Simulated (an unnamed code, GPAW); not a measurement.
# Ballistic transport through biphenyl-4,4'-dithiol between two Al chains, from relaxation to T(E), part 2 of 5

Aim: the conductance of biphenyl-4,4'-dithiol between two Al chains after relaxation, and whether geometry, basis or functional moves it most.

GPAW 26.7.0 and the unnamed code; unnamed-code plane waves; relaxation of the junction with the lead ends held; PAW set soft_1 (the session's first sound run).

So far. Step 2 (Relaxation): The relaxation lowered the energy of the cell by 2.09 eV.

## (3) Plane-wave reference (PBE)

A plane-wave run comes first: its basis does not favour the atoms, so it serves as the reference for the orbital bases.

This step: unnamed-code plane waves; Landauer transmission by layers, zero bias; PAW set soft_1 (unnamed code).

input.yaml reads:

```yaml
crystal:
  lattice:
    - [12.3955435208, 0.0, 0.0]
    - [0.0, 10.5723609294, 0.0]
    - [0.0, 0.0, 43.9812793026]
  atoms:
    - { symbol: Al, position: [0.5, 0.5, 0.0272843359] }
    - { symbol: Al, position: [0.5, 0.5, 0.0818530078] }
    - { symbol: Al, position: [0.5, 0.5, 0.1364216797] }
    - { symbol: Al, position: [0.5, 0.5, 0.1909903516] }
    - { symbol: Al, position: [0.5, 0.5, 0.2455590235] }
    - { symbol: Al, position: [0.3942448444, 0.5407659213, 0.295079823] }
    - { symbol: Al, position: [0.4593182291, 0.4898515225, 0.3510248194] }
    - { symbol: S, position: [0.3355081922, 0.536577214, 0.3864254886] }
    - { symbol: H, position: [0.5357368337, 0.6064405853, 0.4197015674] }
    - { symbol: C, position: [0.3877622343, 0.4988783286, 0.4232205458] }
    - { symbol: H, position: [0.2476753145, 0.3868335385, 0.4345296659] }
    - { symbol: C, position: [0.4856568842, 0.547111175, 0.4342716591] }
    - { symbol: C, position: [0.3235543266, 0.4259443387, 0.4428095351] }
    - { symbol: C, position: [0.5176313301, 0.5233153581, 0.4641217144] }
    - { symbol: C, position: [0.355957612, 0.4032177152, 0.4726241855] }
    - { symbol: H, position: [0.5928293147, 0.5648962489, 0.4722476374] }
    - { symbol: C, position: [0.4534321575, 0.451800743, 0.4841561149] }
    - { symbol: H, position: [0.3049499247, 0.344492818, 0.4870904161] }
    - { symbol: H, position: [0.6580069352, 0.4232553018, 0.5065374568] }
    - { symbol: C, position: [0.4865592734, 0.4287568107, 0.5160365287] }
    - { symbol: C, position: [0.595998538, 0.4167787579, 0.5240834935] }
    - { symbol: H, position: [0.3244149399, 0.4277682921, 0.5344784488] }
    - { symbol: C, position: [0.4100788265, 0.4166479369, 0.5395339857] }
    - { symbol: C, position: [0.6275537623, 0.3928910561, 0.5539096752] }
    - { symbol: H, position: [0.7129397326, 0.3825694869, 0.5593464103] }
    - { symbol: C, position: [0.4408386701, 0.3917171442, 0.5694237137] }
    - { symbol: C, position: [0.5502735135, 0.3792908664, 0.5770457634] }
    - { symbol: H, position: [0.379109639, 0.3805542972, 0.5869221613] }
    - { symbol: S, position: [0.5965560308, 0.3358260444, 0.6140276619] }
    - { symbol: Al, position: [0.5113255584, 0.4520158749, 0.6492318015] }
    - { symbol: Al, position: [0.5685306176, 0.3944650573, 0.705365438] }
    - { symbol: Al, position: [0.5, 0.5, 0.7544409765] }
    - { symbol: Al, position: [0.5, 0.5, 0.8090096484] }
    - { symbol: Al, position: [0.5, 0.5, 0.8635783203] }
    - { symbol: Al, position: [0.5, 0.5, 0.9181469922] }
    - { symbol: Al, position: [0.5, 0.5, 0.9727156641] }
kpoints:
  mp_grid: { grid: [1, 1, 2] }
hamiltonian:
  xc: pbe
  pseudopotentials: { kind: paw, paw: { folder: soft_1 } }
scf:
  occupations: { method: fermi_dirac, width: 0.1 }
output:
  transmission:
    leads: [[0, 1]]
    e_range: [-2, 2]
    de: 0.025
    kmesh: [1, 1]
    reduced_basis: true
  write_potential: true
  write_density: true
  volumetric_format: npy
  elf: true
```

Run with:

```sh
> dft run input.yaml --threads 4 --pin off --max-ram 8192MiB --backend cpu --events-out ev --progress --plain --runs-dir out
```

Numbers of over 12 decimals in the logs are rounded to 6 here.

The log of the run:

```text
[...]
Crystal: 36 atoms, lattice volume = 5763.754 Å³
Basis set: ecut = 420 eV, 112745 PW (Γ)
Bands: 91, of which v1, the nominal top of the filled ones, is band 55 counted from 1 (54 counted from 0)
Symmetry: 1 space group operations
[...]
k-points: 2
[...]
SCF iter   1: F=—  HF=-12462.265491 eV  |F-HF|=—  |Δ(HF+E_count)|=         —  Δρ=3.00e-2  dr2=2.59e2  ethr=3.10e-3  ⟨swp⟩=9.5  Hψ=1092  notcnv=0  defer=10
[...]
SCF iter  17: F=-12442.446688 eV  HF=-12442.446688 eV  |F-HF|=1.48e-8  |Δ(HF+E_count)|=   3.39e-8  Δρ=5.98e-7  dr2=4.20e-8  ethr=9.09e-11  ⟨swp⟩=38.0  Hψ=1444  notcnv=0
SCF 1 converged in 17 iterations: F = -12442.446688 eV  dr2 = 4.20e-8
[...]
transmission: 6 of 55 steps passed
transmission: 11 of 55 steps passed
[...]
transmission: 55 of 55 steps passed
WARN: The output density's exchange-correlation potential varies sharply where the density is thin. Do not read a vacuum level from v_tot or v_xc, or from such a field of the output density. On a cell that repeats whose density bears no net charge and no dipole along the vacuum's axis use v_es (v_loc + v_h of the components); under efield.dipole_correction with no amplitude use v_es + v_field, which holds any externa [...]
SCF converged after 17 iterations
Free energy (F): -12442.446688 eV
[...]
Internal energy: -12441.824212 eV  (E = F + TS)
E sigma→0 (E₀):  -12442.135450 eV
Entropy (-TS):   -0.622476 eV (-17.291 meV/atom)
Fermi energy:    -3.362362 eV
[...]
--- Band table (eV) ---
  k-point 0: bands = [... 51 lower, -3.6983, -3.5891, -3.5416, -3.4216, -3.3350, -3.1949, -3.0802, -2.9172, ... 32 higher]
  k-point 1: bands = [... 51 lower, -3.6979, -3.5901, -3.5428, -3.4192, -3.3335, -3.1988, -3.0812, -2.9111, ... 32 higher]
--- Transmission ---
  basis      : 1151 plane waves across, 55 finite elements along
  points     : 1, standing for a mesh of 1 x 1
  filling    : by the input's occupations and mesh, since the crystals that have channels conduct as metals do. If one of these is a semiconductor, that mesh has misplaced its level
  energies   : 161 from -2.000000 to 2.000000 eV about the Fermi level, 0.025000 eV apart; the leads are filled to 0.000000 eV, and channels, transmission and decay are at 0.000000 eV
  crystal 0  : Al1, at the sites [0, 1], period 2.4000 Å, over 24.00 Å; its Hamiltonian steps by up to 3.6 meV
    offset         : up to 0.0000 Å between an atom of the period and one for which it stands
    filled         : 11.4 meV over the level at which it is neutral
    channels       : 2.000000e0 a spin
    conductance    : 1.1825e14 S/m² at 300 K; may be off by some 0.0 % by where its bands' edges are placed, 0.0 % from the distance to neutral
  junction   : crystal 0 to crystal 0, 0.70 to 42.28 Å
    transmission   : 1.101941e-3 a spin
    conductance    : 6.4165e10 S/m² at 300 K (6.4170e10 on every other energy)
    error estimate : 0.0 % from the energy spacing and 0.0 % from band edges of the leads and from resonances (wavevectors taken as independent; lower de), 0.9 % from the steps of its leads' Hamiltonians or their offsets (lay more layers), 1.5 % from the distance to neutral
    resistance     : 1.5576e1 Ω µm² beyond half of each lead's own
```

Run time: 3.1 h. Hardware: 4 threads of Arm Neoverse V1, shared host; peak memory 6.9 GiB; 11 h of CPU time.

In the SCF lines HF is the Harris–Foulkes energy and dr2 the Hartree energy of the density residual, in eV; the loop may stop once dr2 is under the threshold and the program's other checks hold. Hψ counts applications of the Hamiltonian.

This step gave:

| Item | Value |
| --- | --- |
| lead level | 0 eV from the Fermi level |
| transmission at the Fermi level (one spin) | 0.001102 |
| open channels of the lead at the Fermi level (one spin) | 2 |
| step of the potential along the lead | 3.6 meV |
| offset of the lead | 0 Å |
| filling of the lead less its bulk value, in size | 11.4 meV |
| conductance | 0.001085 G₀ |

One spin. The transmission, zone mean by energy, zero at the Fermi level:

```
energy (eV)  transmission, zone mean
     -2.000                    0.142
     -1.950                    0.892
     -1.900                    0.435
     -1.800                    0.409
     -1.700                    0.561
     -1.625                    0.607
     -1.600                    0.594
     -1.500                    0.408
     -1.400                    0.193
     -1.300                   0.0750
     -1.200                        0
     -1.100                        0
     -1.000                        0
     -0.900                        0
     -0.800                        0
     -0.700                        0
     -0.600                        0
     -0.500                        0
     -0.400                        0
     -0.300                   2.3e-4
     -0.200                   5.4e-4
     -0.100                   8.9e-4
      0.000                  0.00110
      0.100                  0.00116
      0.200                  0.00119
      0.300                  0.00126
      0.400                  0.00141
      0.500                  0.00164
      0.600                  0.00192
      0.700                  0.00218
      0.800                  0.00241
      0.900                  0.00262
      1.000                  0.00315
      1.100                  0.00374
      1.200                  0.00460
      1.300                  0.00597
      1.400                  0.00829
      1.500                   0.0125
      1.600                   0.0208
      1.700                   0.0398
      1.800                   0.0947
      1.900                    0.321
      2.000                    0.995
```

One spin. Open channels, zone mean against energy, zero at the Fermi level:

energy (eV), open channels, zone mean and a bar:
```
   -2.000       1.00 ##########
   -1.900       1.00 ##########
   -1.800       1.00 ##########
   -1.700       1.00 ##########
   -1.600       1.00 ##########
   -1.500       1.00 ##########
   -1.400       1.00 ##########
   -1.300       1.00 ##########
   -1.200       0.00 
   -1.100       0.00 
   -1.000       0.00 
   -0.900       0.00 
   -0.800       0.00 
   -0.700       0.00 
   -0.600       0.00 
   -0.500       0.00 
   -0.400       0.00 
   -0.300       2.00 ####################
   -0.200       2.00 ####################
   -0.100       2.00 ####################
    0.000       2.00 ####################
    0.100       2.00 ####################
    0.200       2.00 ####################
    0.300       2.00 ####################
    0.400       2.00 ####################
    0.500       2.00 ####################
    0.600       2.00 ####################
    0.700       2.00 ####################
    0.800       2.00 ####################
    0.900       2.00 ####################
    1.000       3.00 ##############################
    1.100       3.00 ##############################
    1.200       3.00 ##############################
    1.300       3.00 ##############################
    1.400       3.00 ##############################
    1.500       3.00 ##############################
    1.600       3.00 ##############################
    1.700       3.00 ##############################
    1.800       3.00 ##############################
    1.900       3.00 ##############################
    2.000       3.00 ##############################
```

Crystal 0, spin -, k parallel (0, 0); distinct values, listed up to 1.5 1/Å. Table of Im kz of the slowest decaying states by energy, zero at the Fermi level:

```
energy (eV)  decay 1 (Å⁻¹)  decay 2 (Å⁻¹)  decay 3 (Å⁻¹)  decay 4 (Å⁻¹)
     -2.000          0.672          0.672           1.17           1.27
     -1.800          0.628          0.629           1.15           1.25
     -1.600          0.582          0.583           1.13           1.23
     -1.400          0.532          0.532           1.11           1.20
     -1.200         0.0337          0.476          0.477           1.08
     -1.000         0.0781          0.412          0.414           1.06
     -0.800         0.0994          0.337          0.339           1.03
     -0.600          0.112          0.240          0.242           1.01
     -0.400         0.0365         0.0477          0.119          0.981
     -0.200          0.121          0.954           1.06           1.11
      0.000          0.119          0.926           1.04           1.08
      0.200          0.113          0.897           1.01           1.06
      0.400          0.102          0.868          0.988           1.03
      0.600         0.0843          0.837          0.961           1.01
      0.800         0.0547          0.805          0.933          0.982
      1.000          0.771          0.905          0.954          0.976
      1.200          0.736          0.875          0.926          0.949
      1.400          0.700          0.845          0.898          0.921
      1.600          0.661          0.813          0.868          0.891
      1.800          0.619          0.780          0.837          0.861
      2.000          0.575          0.745          0.805          0.829
```

Crystal 0, spin -, k parallel (0, 0). Re kz of states that move upwards against energy, zero at the Fermi level:

```
energy (eV)  channel 1 (Å⁻¹)  channel 2 (Å⁻¹)  channel 3 (Å⁻¹)
     -2.000             1.13                -                -
     -1.800             1.16                -                -
     -1.600             1.20                -                -
     -1.400             1.24                -                -
     -1.200                -                -                -
     -1.000                -                -                -
     -0.800                -                -                -
     -0.600                -                -                -
     -0.400                -                -                -
     -0.200            0.232            0.234                -
      0.000            0.332            0.333                -
      0.200            0.408            0.409                -
      0.400            0.472            0.473                -
      0.600            0.528            0.529                -
      0.800            0.579            0.580                -
      1.000            -1.26            0.626            0.627
      1.200            -1.22            0.669            0.670
      1.400            -1.19            0.710            0.711
      1.600            -1.16            0.749            0.749
      1.800            -1.14            0.786            0.786
      2.000            -1.11            0.821            0.821
```

The electrostatic potential energy of an electron (with the applied field's), less the Fermi level, planar mean oscillates, so the rows of the table below give means over windows of 2.35 Å about each position, cut where the curve ends. Its first 14 maxima inside the range that stand out by 2 % of the span (Å: eV): 2.3: 4.00, 4.8: 4.00, 7.2: 3.99, 9.5: 3.95, 11.9: 3.76, 14.2: 3.90, 16.3: 3.53, 17.9: 3.82, 19.9: 3.39, 22.0: 3.65, 24.2: 3.12, 26.2: 3.76, 27.9: 3.52, 29.8: 3.90. Its first 14 minima: 1.5: 3.60, 3.4: 3.59, 5.7: 3.59, 8.6: 3.57, 11.1: 3.48, 12.6: 3.47, 15.8: 3.49, 16.9: 3.32, 19.1: 2.68, 20.8: 2.67, 22.9: 2.91, 25.1: 2.93, 27.1: 3.31, 28.1: 3.49.

The electrostatic potential energy of an electron (with the applied field's), less the Fermi level, planar mean by z; means over each step:

z (Å), electrostatic potential energy of an electron (with the applied field's), less the Fermi level, planar mean (eV) and a bar from the least value:
```
     1.18       3.75 ##############################
     3.53       3.74 ##############################
     5.88       3.74 ##############################
     8.23       3.72 #############################
    10.58       3.65 ##########################
    12.93       3.60 ########################
    15.28       3.61 #########################
    17.63       3.42 ##################
    19.98       2.95 
    22.33       3.18 #########
    24.68       3.08 #####
    27.03       3.49 ####################
    29.38       3.66 ###########################
    31.73       3.57 #######################
    34.08       3.69 ############################
    36.43       3.74 ##############################
    38.78       3.75 ##############################
    41.13       3.75 ##############################
    43.48       3.68 ############################
```

The valence density, planar mean oscillates, so the rows of the table below give means over windows of 2 Å about each position, cut where the curve ends. Its first 14 maxima inside the range that stand out by 2 % of the span (Å: e/Å³): 2.3: 0.0109, 4.7: 0.0109, 7.0: 0.0109, 9.4: 0.0109, 11.9: 0.0118, 16.7: 0.0322, 19.1: 0.0706, 20.8: 0.0701, 23.5: 0.0607, 24.8: 0.0612, 27.3: 0.0324, 32.1: 0.0120, 34.6: 0.0109, 36.9: 0.0109. Its first 14 minima: 1.2: 0.00778, 3.5: 0.00780, 6.0: 0.00781, 8.4: 0.00791, 10.7: 0.00819, 13.0: 0.00855, 17.9: 0.0230, 19.9: 0.0474, 22.0: 0.0296, 24.0: 0.0528, 26.2: 0.0251, 30.9: 0.00856, 33.3: 0.00822, 35.6: 0.00791.

The valence density, planar mean by z; means over each step:

```
z (Å)  valence density, planar mean (e/Å³)
    0                              0.00987
    2                              0.00968
    4                              0.00937
    6                              0.00930
    8                              0.00942
   10                              0.00974
   12                               0.0106
   14                              0.00944
   16                               0.0190
   18                               0.0375
   20                               0.0588
   22                               0.0453
   24                               0.0577
   26                               0.0375
   28                               0.0190
   30                              0.00941
   32                               0.0106
   34                              0.00976
   36                              0.00943
   38                              0.00930
   40                              0.00936
   42                              0.00967
```

ELF in the ca plane at fractional y = 0.547, with atoms of Al and S and C and H within 0.2 Å of it. It is the smooth field of the valence electrons, not physical close to the nuclei.

Ten even steps from '0' (0.00) to '9' (1.00), each cell a mean:
```
00000000000000000000000000000000000000000000
00000000000000000000000000000000000000000000
00000000000000000000000000000000000000000000
00000000000000000000000000000000000000000000
00000000000000000000000000000000000000000000
00000000000001110000000000000000000000000000
01111000000023321000000000000000000000000000
23333210001256663000000000256300011111111000
55666420002578885100011000499940012333221000
77888631014799997200266311599971013332111000
66788742126899997300488755578851013310000000
32589863247898876300278537833641023310000000
22699974578984246520036326866763223321111110
45899831389973268764347875324554212333322210
34688626389863478866776763001243100133221100
12468766799731367303776664101121000122100000
01357899999610257546743454321110000232100000
00246899997300158998720012221110000121000000
00124678875100036887510001110000000000000000
00012455541000013454200000000000000000000000
00000122210000000111000000000000000000000000
00000000000000000000000000000000000000000000
00000000000000000000000000000000000000000000
00000000000000000000000000000000000000000000
```
Columns run along c (16.0 Å, from fractional 0.24 to 0.60 of the cell), rows up along a (12.4 Å). Atoms in or near the plane, at fractional coordinates: Al at (0.30, 0.39), S at (0.39, 0.34), C at (0.43, 0.49), H at (0.47, 0.59).

Valence density in the ca plane at fractional y = 0.547, with atoms of Al and S and C and H within 0.2 Å of it. It is the smooth field of the valence electrons, not physical close to the nuclei.

Ten steps, logarithmic in the rise over the least value, from '0' (0.0 e/Å³) to '9' (1.8 e/Å³), each cell a mean:
```
00000000000000000000000000000000000000000000
00000000000000000000000000000000000000000000
00000000000000000000000000000000000000000000
00000000000000000000000000000000000000000000
00000000000000000000000000000000000000000000
00000000000000000000000000000000000000000000
00000000000000000000000000000000000000000000
00001121111111111100000000000000000111111000
11113455321222221110000011111111111122222222
33345798532233221111000112223222222233333333
67778998632333211111100122344433222334454455
89999998643333211111100123445443222334554456
89999887654333222111100123444443222234444455
89976556543333322211100012333332111123344444
99764333332122222111100001122211100011223333
77653222211111221100000000001000000000111111
55443221110001110000000000000000000000000000
22222110000000000000000000000000000000000000
11111000000000000000000000000000000000000000
00000000000000000000000000000000000000000000
00000000000000000000000000000000000000000000
00000000000000000000000000000000000000000000
00000000000000000000000000000000000000000000
00000000000000000000000000000000000000000000
```
Columns run along c (16.0 Å, from fractional 0.42 to 0.78 of the cell), rows up along a (12.4 Å). Atoms in or near the plane, at fractional coordinates: C at (0.43, 0.49), H at (0.47, 0.59).

Electrostatic potential energy in the ca plane at fractional y = 0.547, with atoms of Al and S and C and H within 0.2 Å of it. With pseudopotentials it is smooth inside the atoms' cores, unlike the true potential.

Values in eV, 13 rows by 16 columns, each cell a mean:
```
  1   1   1   1   1   1   1   1   1   1   1   1   1   1   1   1
  1   1   1   1   1   1   1   1   1   1   1   1   1   1   1   1
  1   1   1   1   1   1   1   1   1   1   1   1   1   1   1   1
  1   1   1   1   1   1   1   1   1   0   0   0   1   1   1   1
 -1   0   1   1   1   0   0   0   0   0  -5   0   0   1   1   1
-12  -4   0   0  -2  -3  -1  -1  -5  -9 -17  -1   0   1   1   1
-18  -9  -7  -4 -12 -16  -3  -2 -19 -20 -15  -1   0   1   1   1
 -8  -9 -10 -13 -11 -14 -11  -9 -19  -5  -1  -1   0   1   1   1
  0  -5 -13  -9  -1  -7 -21 -16  -9   0   1   1   1   1   1   1
  1   0  -1   0   1  -1 -10  -5   0   1   1   1   1   0   1   1
  1   1   1   1   1   1   1   1   1   1   1   1   1   1   1   1
  1   1   1   1   1   1   1   1   1   1   1   1   1   1   1   1
  1   1   1   1   1   1   1   1   1   1   1   1   1   1   1   1
```
Columns run along c (16.0 Å, from fractional 0.24 to 0.60 of the cell; values clipped at the 3rd and 97th percentile), rows up along a (12.4 Å). Atoms in or near the plane, at fractional coordinates: Al at (0.30, 0.39), S at (0.39, 0.34), C at (0.43, 0.49), H at (0.47, 0.59).

T at the Fermi level is 0.00110 of 2 open channels a spin.

(Part 2 of 5 ends here.)

[Logs are printed without paths, hosts, clocks, repeated set-up lines and the standing remarks that a program may print on its own settings, such as how far it seeks lower states.]

[Hosts, paths, dates, database ids (printed as entryN), source tags and the programs' standing remarks are cut or masked in the printed files.]
